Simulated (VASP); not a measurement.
**Results of a VASP single-point calculation on MgTe (strained rocksalt)**

POSCAR

```
Mg Te
 1.0000000000000000
    -0.0743851070000000    2.9754042787000001    2.9754042787000001
     2.9754042787000001   -0.0743851070000000    2.9754042787000001
     2.9010191716999998    2.9010191716999998    0.0000000000000000
 Mg  Te
   1   1
Cartesian
  0.0000000000000000  0.0000000000000000  0.0000000000000000
  2.9010191716999989  2.9010191716999993  2.9754042786999997
```

```yaml
gap_between_bands_v_and_c: 0.14 eV
least_direct_gap: 1.88 eV
```

Band v is the last that the valence electrons fill when counted band by band, and c is the next. Levels in eV from the top of v:

```
point    v−1      v     c   c+1
    Γ  -0.26   0.00  1.88  5.41
    X  -2.07  -2.06  0.18  2.85
    K  -3.50  -1.95  1.25  5.38
    L  -0.95  -0.79  2.75  3.92
    W  -3.47  -2.97  2.96  4.91
```

Task: Which of these levels of theory gave these results?
A. r²SCAN
B. PBE with spin–orbit coupling
C. PBE0
D. HSE06
E. PBEsol
F. LDA
G. PBE

Result: G.

The INCAR was:

```
ENCUT = 520
LASPH = .TRUE.
NELM = 120
LWAVE = .FALSE.
EDIFF = 1E-7
ISMEAR = -1
NSW = 0
GGA = PE
LELF = .TRUE.
ISIF = 2
LREAL = .FALSE.
PREC = Accurate
SIGMA = 0.02
LCHARG = .TRUE.
NBANDS = 11
IBRION = -1
```

Cost: the PBE single point behind this (2 atoms in its input) took 30 s (wall time) on one MPI rank of Intel Xeon Platinum 8488C. Launch command: `mpirun -np 1 vasp_std`. The host was shared with other jobs.
